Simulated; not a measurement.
Method: DFT PBE, scalar-relativistic, plane waves, PAW. Settings: cutoff 420 eV, Γ-centred meshes spaced at most about 0.3 Å⁻¹, and about 0.25 Å⁻¹ or finer for metals (2π included), Gaussian smearing. No spin polarisation.

Temperature and zero-point effects are left out.

Compare these two cells of Nb₅N, each relaxed at this level.

A.

```cif
data_structure
_symmetry_space_group_name_H-M 'P-3m1'
_symmetry_Int_Tables_number 164
_cell_length_a 3.1357
_cell_length_b 3.1357
_cell_length_c 11.4385
_cell_angle_alpha 90.000
_cell_angle_beta 90.000
_cell_angle_gamma 120.000
_cell_volume 97.40
loop_
_atom_site_label
_atom_site_type_symbol
_atom_site_symmetry_multiplicity
_atom_site_Wyckoff_symbol
_atom_site_fract_x
_atom_site_fract_y
_atom_site_fract_z
_atom_site_occupancy
Nb1 Nb 2 d 0.33333 0.66667 0.10602 1
Nb2 Nb 2 d 0.66667 0.33333 0.31358 1
Nb3 Nb 1 b 0.00000 0.00000 0.50000 1
N1 N 1 a 0.00000 0.00000 0.00000 1
```

B.

```cif
data_structure
_symmetry_space_group_name_H-M 'I4/mmm'
_symmetry_Int_Tables_number 139
_cell_length_a 3.2417
_cell_length_b 3.2417
_cell_length_c 18.2480
_cell_angle_alpha 90.000
_cell_angle_beta 90.000
_cell_angle_gamma 90.000
_cell_volume 191.76
loop_
_atom_site_label
_atom_site_type_symbol
_atom_site_symmetry_multiplicity
_atom_site_Wyckoff_symbol
_atom_site_fract_x
_atom_site_fract_y
_atom_site_fract_z
_atom_site_occupancy
Nb1 Nb 4 e 0.50000 0.50000 0.38678 1
Nb2 Nb 2 b 0.50000 0.50000 0.00000 1
Nb3 Nb 4 e 0.00000 0.00000 0.29549 1
N1 N 2 a 0.00000 0.00000 0.00000 1
```

Question: Which form is favoured at zero pressure, and by what margin per atom?

Answer: B is lower, by 131 meV/atom. A has space group P-3m1 (No. 164), 16.2 Å³/atom and no gap on its mesh; B has space group I4/mmm (No. 139), 16.0 Å³/atom and no gap. Counting Nb atoms around N (those within 1.25 times the shortest such distance or 1.15 times the sum of covalent radii, 1.27 where that leaves under three; a plus sign parts nearer from farther groups), A has N 6 and B has N 2+4. In A, Nb on a site of symmetry 3m is surrounded by 3 N at 2.18 Å and 12 Nb at 2.99–3.14 Å; around Nb on a second site of symmetry 3m lie 3 Nb at 2.80 Å and 9 Nb at 2.99–3.14 Å; N has 6 Nb at 2.18 Å; 1 more site not described. In B, around Nb on a site of symmetry 4mm lie 1 N at 2.07 Å, 4 Nb at 2.83 Å and 9 Nb at 3.09–3.33 Å; around Nb on a site of symmetry 4/mmm lie 4 N at 2.29 Å, 12 Nb at 3.09–3.24 Å and 2 Nb at 3.73 Å; around N lie 2 Nb at 2.07 Å and 4 Nb at 2.29 Å; 1 more site not described. Both come from invented guesses.

Cells relaxed within their symmetry can be saddle points.
